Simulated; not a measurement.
**Thickness series of a MgB2/Be2C/MgB2 junction**

How fast does the current through MgB2/Be2C/MgB2 fall with each added layer? Both electrodes are MgB2 AlB2(0001); the barrier is Be2C fluorite(111) (whole trilayers). In the first transport cell, after relaxation, the nearest pair of electrode and barrier is B–C at 2.04 Å, along the normal, at the lower face and B–C at 2.04 Å, along the normal, at the upper one. All share a net of side 3.07 Å, which strains the lower electrode by +0.0 % and the barrier by +0.3 %, against typed lattice constants near PBE's. The first steps treat the bulk electrodes alone.

Program: an electronic-structure code. Level of theory: PBE DFT, plane waves, PAW files, in the first sound run; inputs show where later runs differ. Results are calculated unless marked as measured.

**1. Starting point**

The structure is hexagonal, space group P6/mmm (No. 191). Conventional cell: a = 3.070 Å, b = 3.070 Å, c = 3.530 Å, α = 90.00°, β = 90.00°, γ = 120.00°. Nearest to Mg lie 12 B at 2.50 Å. Nearest to B lie 3 B at 1.77 Å and 6 Mg at 2.50 Å. Farther neighbours are not listed.

Coordinates:

```cif
data_structure
_symmetry_space_group_name_H-M 'P 1'
_symmetry_Int_Tables_number 1
_cell_length_a 3.0700
_cell_length_b 3.0700
_cell_length_c 3.5300
_cell_angle_alpha 90.000
_cell_angle_beta 90.000
_cell_angle_gamma 120.000
_cell_volume 28.81
loop_
_atom_site_label
_atom_site_type_symbol
_atom_site_fract_x
_atom_site_fract_y
_atom_site_fract_z
_atom_site_occupancy
Mg1 Mg 0.00000 0.00000 0.00000 1
B2 B 0.33333 0.66667 0.50000 1
B3 B 0.66667 0.33333 0.50000 1
```

**2. Layer spacing of the electrode**

The electrode is held to the junction's net and relaxed along the normal; its spacing is used for the ideal lead layers.

input.yaml reads:

```yaml
crystal:
  lattice:
    - [3.07, 0.0, 0.0]
    - [-1.535, 2.6586979896, 0.0]
    - [0.0, 0.0, 3.53]
  atoms:
    - { symbol: Mg, position: [0.0, 0.0, 0.0] }
    - { symbol: B, position: [0.3333333333, 0.6666666667, 0.5] }
    - { symbol: B, position: [0.6666666667, 0.3333333333, 0.5] }
kpoints:
  mp_grid: { grid: [12, 12, 9] }
scf:
  occupations: { method: fermi_dirac, width: 0.1 }
  max_iter: 150
hamiltonian:
  xc: pbe
relax:
  f_tol: 0.01
  max_steps: 40
  cell: { fix: [a, b, angles] }
```

Launch:

```console
> dft run input.yaml --threads 4 --pin off --max-ram 18432MiB --backend cpu --events-out ev --progress --plain --runs-dir out
```

Numbers of over 12 decimals in the logs are rounded to 6 here.

What it wrote:

```text
Engine: dft, aarch64-unknown-linux-gnu
Pseudopotentials: kind: paw
Pseudopotential: Mg, paw, valence charge 10, recommended cutoff 420 eV (normal), Mg.paw
Pseudopotential: B, paw, valence charge 3, recommended cutoff 420 eV (normal), B.paw
Functional definition: PBE
  parameter kappa = 0.804
  parameter beta = 0.066725
  exchange = pbe_x(kappa = kappa, mu = beta*pi^2/3)
  correlation = pbe_c(beta = beta)
Crystal: 3 atoms, lattice volume = 28.813 Å³
Basis set: ecut = 420 eV, 563 PW (Γ), exchange–correlation on 48×48×48 points (8 copies of the dense FFT grid, shifted against one another)
Bands: 12, of which v1, the nominal top of the filled ones, is band 8 counted from 1 (7 counted from 0)
Symmetry: 24 space group operations
Space group: P6/mmm (ITA 191), of the structure as read, at distance tolerance 3.1e-5 Å
k-points: 95 of 1296
Non-local potential: Mg, projectors of the file, l = 0: 3, l = 1: 2, l = 2: 1
Non-local potential: B, projectors of the file, l = 0: 2, l = 1: 2, l = 2: 1
PAW form: soft (Blöchl's): semilocal exchange-correlation on the pseudo side does not see the compensation charge
PAW one-centre angular grid: Mg, 110 points (default); XC on 64 Gauss nodes
PAW one-centre angular grid: B, 110 points (default); XC on 64 Gauss nodes
Initial density: superposition of atomic densities (neutral atoms: chi_scale 0, normalization atom), corrected by the library's trained network
Initial wavefunctions: pseudopotential atomic-orbital guess
Functional: x = pbe(κ = 0.804, μ = 0.219515), c = pbe(β = 0.066725)
SCF iter   1: F=—  HF=-2236.033997 eV  |F-HF|=—  |Δ(HF+E_count)|=         —  Δρ=1.20e-3  dr2=3.64e-4  ethr=1.77e-3  ⟨swp⟩=5.0  Hψ=6082  notcnv=0
preconditioner: auto → none  [metal: Δε(μ)=0.041 eV  Ē_g=11.205 eV  σ=0.100 eV  W_gap=0.10  n_scr=8 (ndim 8)  ℏωp=19.6 eV  f_vac=0.000  D(μ)=0.64/eV (n_scr^D=2)  sad-step TF]
SCF iter   2: F=—  HF=-2236.034720 eV  |F-HF|=—  |Δ(HF+E_count)|=   7.23e-4  Δρ=7.55e-4  dr2=1.68e-4  ethr=2.28e-6  ⟨swp⟩=2.3  Hψ=2546  notcnv=0
SCF iter   3: F=—  HF=-2236.034746 eV  |F-HF|=—  |Δ(HF+E_count)|=   2.65e-5  Δρ=3.40e-4  dr2=2.15e-5  ethr=1.05e-6  ⟨swp⟩=2.0  Hψ=1796  notcnv=0
SCF iter   4: F=—  HF=-2236.034759 eV  |F-HF|=—  |Δ(HF+E_count)|=   1.29e-5  Δρ=1.06e-4  dr2=1.35e-6  ethr=1.34e-7  ⟨swp⟩=2.1  Hψ=1808  notcnv=0
iter 5 did not close the SCF: its close was put off for the readings that it lacked (scf_convergence_deferred on its scf_iter line)
SCF iter   5: F=-2236.034759 eV  HF=-2236.034759 eV  |F-HF|=1.11e-7  |Δ(HF+E_count)|=   4.45e-7  Δρ=2.69e-5  dr2=9.20e-8  ethr=8.47e-9  ⟨swp⟩=2.1  Hψ=1818  notcnv=0
SCF iter   6: F=-2236.034759 eV  HF=-2236.034759 eV  |F-HF|=9.16e-9  |Δ(HF+E_count)|=   6.17e-8  Δρ=6.59e-6  dr2=6.15e-9  ethr=5.75e-10  ⟨swp⟩=2.0  Hψ=4168  notcnv=0
SCF 1 converged in 6 iterations: F = -2236.034759 eV  dr2 = 6.15e-9
  greatest PAW one-centre occupation: 1.000 electrons in one spin orbital (limit 2), on the Mg atom at site 0 (counted from 0), in its partial waves of l = 0
relax step   1: F+E_penalty+E_count = -2236.03475875 eV  Δ(F+E_penalty+E_count) = +0.000e0 eV  max|allowed force component| = 8.018e-17 eV/Å  Δτ_max = 0.0000 Å  P = +0.435 GPa  Ω = 28.813 Å³  fix = [a, b, alpha, beta, gamma]  reactions: a +0.946, b +0.946 GPa  (6 SCF iters, dr2 threshold 1.00e-7 eV, accepted)
Crystal: 3 atoms, lattice volume = 28.755 Å³
Initial density: handed on by an earlier stage of this run
Initial wavefunctions: those handed on with the density
iter 1 solved again at ethr=1.25e-7 eV; its pass at ethr=3.10e-3 eV (dr2=2.00e-5 eV) is discarded
SCF iter   1: F=—  HF=-2236.034916 eV  |F-HF|=—  |Δ(HF+E_count)|=         —  Δρ=1.86e-4  dr2=1.72e-5  ethr=1.25e-7  ⟨swp⟩=2.0  Hψ=7368  notcnv=0
preconditioner: auto → none  [metal: Δε(μ)=0.069 eV  Ē_g=11.226 eV  σ=0.100 eV  W_gap=0.17  n_scr=8 (ndim 8)  ℏωp=19.6 eV  f_vac=0.000  D(μ)=0.63/eV (n_scr^D=2)]
SCF iter   2: F=-2236.034934 eV  HF=-2236.034935 eV  |F-HF|=1.78e-7  |Δ(HF+E_count)|=   1.90e-5  Δρ=4.54e-5  dr2=2.94e-7  ethr=1.87e-9  ⟨swp⟩=3.7  Hψ=4439  notcnv=0
SCF 2 converged in 2 iterations: F = -2236.034934 eV  dr2 = 2.94e-7
relax step   2: F+E_penalty+E_count = -2236.03493448 eV  Δ(F+E_penalty+E_count) = -1.757e-4 eV  max|allowed force component| = 3.947e-16 eV/Å  Δτ_max = 0.0000 Å  P = +0.657 GPa  Ω = 28.755 Å³  energy of the carried Pulay correction = +5.894e-5 eV  fix = [a, b, alpha, beta, gamma]  reactions: a +1.018, b +1.018 GPa  (2 SCF iters, dr2 threshold 3.00e-7 eV, accepted)
Crystal: 3 atoms, lattice volume = 28.748 Å³
iter 1 solved again at ethr=3.21e-9 eV; its pass at ethr=3.10e-3 eV (dr2=5.13e-7 eV) is discarded
SCF iter   1: F=—  HF=-2236.034919 eV  |F-HF|=—  |Δ(HF+E_count)|=         —  Δρ=5.66e-5  dr2=4.80e-7  ethr=3.21e-9  ⟨swp⟩=2.4  Hψ=7329  notcnv=0
preconditioner: auto → none  [metal: Δε(μ)=0.070 eV  Ē_g=11.227 eV  σ=0.100 eV  W_gap=0.17  n_scr=8 (ndim 8)  ℏωp=19.6 eV  f_vac=0.000  D(μ)=0.63/eV (n_scr^D=2)]
SCF iter   2: F=—  HF=-2236.034943 eV  |F-HF|=—  |Δ(HF+E_count)|=   2.45e-5  Δρ=2.84e-5  dr2=9.25e-8  ethr=3.00e-9  ⟨swp⟩=2.1  Hψ=1856  notcnv=0
SCF iter   3: F=-2236.034943 eV  HF=-2236.034943 eV  |F-HF|=6.05e-9  |Δ(HF+E_count)|=   1.36e-8  Δρ=5.12e-6  dr2=1.04e-8  ethr=6.75e-11  ⟨swp⟩=3.0  Hψ=4631  notcnv=0
SCF 3 converged in 3 iterations: F = -2236.034943 eV  dr2 = 1.04e-8
relax step   3: F+E_penalty+E_count = -2236.03494339 eV  Δ(F+E_penalty+E_count) = -8.916e-6 eV  max|allowed force component| = 6.476e-17 eV/Å  Δτ_max = 0.0000 Å  P = +0.686 GPa  Ω = 28.748 Å³  energy of the carried Pulay correction = +6.635e-5 eV  fix = [a, b, alpha, beta, gamma]  reactions: a +1.028, b +1.028 GPa  (3 SCF iters, dr2 threshold 1.08e-8 eV, accepted)
Initial wavefunctions: pseudopotential atomic-orbital guess (no wavefunctions were taken with the density)
iter 1 solved again at ethr=4.72e-8 eV; its pass at ethr=3.10e-3 eV (dr2=7.55e-6 eV) is discarded
SCF iter   1: F=—  HF=-2236.034839 eV  |F-HF|=—  |Δ(HF+E_count)|=         —  Δρ=9.51e-6  dr2=1.25e-8  ethr=4.72e-8  ⟨swp⟩=3.3  Hψ=9440  notcnv=0
SCF iter   2: F=—  HF=-2236.034863 eV  |F-HF|=—  |Δ(HF+E_count)|=   2.42e-5  Δρ=4.29e-6  dr2=8.28e-10  ethr=7.79e-11  ⟨swp⟩=2.0  Hψ=1901  notcnv=0
SCF iter   3: F=—  HF=-2236.034863 eV  |F-HF|=—  |Δ(HF+E_count)|=   3.61e-9  Δρ=2.15e-6  dr2=1.95e-10  ethr=5.17e-12  ⟨swp⟩=2.0  Hψ=1450  notcnv=0
SCF iter   4: F=-2236.034863 eV  HF=-2236.034863 eV  |F-HF|=0.00e0  |Δ(HF+E_count)|=   1.26e-9  Δρ=7.91e-8  dr2=1.01e-12  ethr=1.00e-12  ⟨swp⟩=4.0  Hψ=5259  notcnv=0
SCF 4 converged in 4 iterations: F = -2236.034863 eV  dr2 = 1.01e-12
relax step   4: F+E_penalty+E_count = -2236.03486333 eV  Δ(F+E_penalty+E_count) = +8.007e-5 eV  max|allowed force component| = 7.093e-17 eV/Å  Δτ_max = 0.0000 Å  P = +0.684 GPa  Ω = 28.748 Å³  fix = [a, b, alpha, beta, gamma]  reactions: a +1.028, b +1.028 GPa  stress off target by 4.06e-3 GPa on what of the cell is left free  SCF on the basis re-selected at this cell (its energy is not comparable with the rows above)  (4 SCF iters)
basis re-selected at this cell: Δ(F+E_penalty+E_count) = +8.007e-5 eV, ΔP = -0.002 GPa vs the last step (what re-selecting the basis moved, of the pressure what is left beyond the Pulay correction that the steps carried, after the strain that the cell walked since its last selection, with what the two solves' SCF thresholds leave and, on support functions, any second-order correction that the steps lacked; it is no m [...]
SCF converged after 4 iterations
Free energy (F): -2236.034863 eV
Harris-Foulkes:  -2236.034863 eV  (|F-HF|=0.00e0)
Internal energy: -2236.013444 eV  (E = F + TS)
E sigma→0 (E₀):  -2236.024153 eV
Entropy (-TS):   -0.021420 eV (-7.140 meV/atom)
Fermi energy:    9.308177 eV
--- Per-component energies (eV) ---
  E_band       = -291.843136
  E_kinetic    = 174.225219
  E_local      = -1516.803804  (includes V_loc(G=0)·N_el)
  E_nonlocal   = 118.126896
  E_hartree    = 539.895714
  E_xc         = -94.299578
  E_vxc        = -115.111045  (∫ρ·V_xc dr)
  E_paw        = -448.969387  (= ΣΔE_a)
  E_vpaw       = -32.071835  (= ΣTr[D̂ρ^β])
  E_aug_tail   = -0.000013  (compensation charges beyond the density's cutoff)
  E_ewald      = -1008.188491
  E_smearing   = -0.021420  (= −TS)
  E_closure    = 0.000000  (closes the sum)
  Σ components = -2236.034863   (vs F -2236.034863, Δ=0.00e0)
--- Forces (eV/Å), atoms counted from 1 ---
  atom   1  Mg     0.00000000    -0.00000000     0.00000000
  atom   2  B     -0.00000000    -0.00000000     0.00000000
  atom   3  B     -0.00000000     0.00000000    -0.00000000
  max |Σ_I F_I| component: 5.55e-17 eV/Å
--- Stress (GPa, compression-positive) ---
        1.027616      -0.000000       0.000000
       -0.000000       1.027616       0.000000
        0.000000       0.000000      -0.004057
  P = ⅓ Tr σ = 0.6837 GPa (6.837 kbar)
--- Relaxed structure (3 steps of the walk, 3 accepted, 1 SCFs on fresh bases) ---
  F+E_penalty+E_count = -2236.03486333 eV   max|allowed force component| = 7.093e-17 eV/Å   (the final SCF, on the basis selected at the relaxed cell)
  cell:  # Å, volume = 28.7483 Å³
    - [3.070000, 0, 0.0]
    - [-1.535000, 2.658698, 0.0]
    - [0.0, 0.0, 3.522124]
  atoms:
    - { symbol: Mg, position: [0, 0, 0] }
    - { symbol: B, position: [0.333333, 0.666667, 0.500000] }
    - { symbol: B, position: [0.666667, 0.333333, 0.500000] }
```

Run time: 1.9 s. Hardware: 4 threads of Arm Neoverse V2, shared host; peak memory 0.32 GiB.

The steps of the relaxation:

```tsv
step	energy less that of the first step (eV)	largest force component (eV/Å)	pressure (GPa)	volume (Å³)
1	0.0000	0.0000	0.43	28.81
2	-0.0002	0.0000	0.66	28.76
3	-0.0002	0.0000	0.69	28.75
4*	-0.0001	0.0000	0.68	28.75
```

Relaxation steps marked * repeat the geometry before them on a plane-wave basis chosen anew for their cell, so energy and pressure can jump there.

Forces are held to the 24 operations that the run works with; a distortion that breaks them can't arise in this run.

```tsv
conventional cell, symmetrised	before	after	change
a (Å)	3.070	3.070	-0.0 %
b (Å)	3.070	3.070	-0.0 %
c (Å)	3.530	3.522	-0.2 %
volume (Å³/atom)	9.60	9.58	-0.2 %
```

The relaxed structure:

```cif
data_structure
_symmetry_space_group_name_H-M 'P 1'
_symmetry_Int_Tables_number 1
_cell_length_a 3.0700
_cell_length_b 3.0700
_cell_length_c 3.5221
_cell_angle_alpha 90.000
_cell_angle_beta 90.000
_cell_angle_gamma 120.000
_cell_volume 28.75
loop_
_atom_site_label
_atom_site_type_symbol
_atom_site_fract_x
_atom_site_fract_y
_atom_site_fract_z
_atom_site_occupancy
Mg1 Mg 0.00000 0.00000 0.00000 1
B2 B 0.33333 0.66667 0.50000 1
B3 B 0.66667 0.33333 0.50000 1
```

Numbers from this step:

```yaml
free_energy: -2236.0349 eV
fermi_energy: 9.308 eV
pressure: 0.6837 GPa
```

(Continued in part 2 of 7.)

[Logs are printed without paths, hosts, clocks, repeated set-up lines and the standing remarks that a program may print on its own settings, such as how far it seeks lower states.]

[Hosts, paths, dates, database ids (printed as entryN), source tags and the programs' standing remarks are cut or masked in the printed files.]
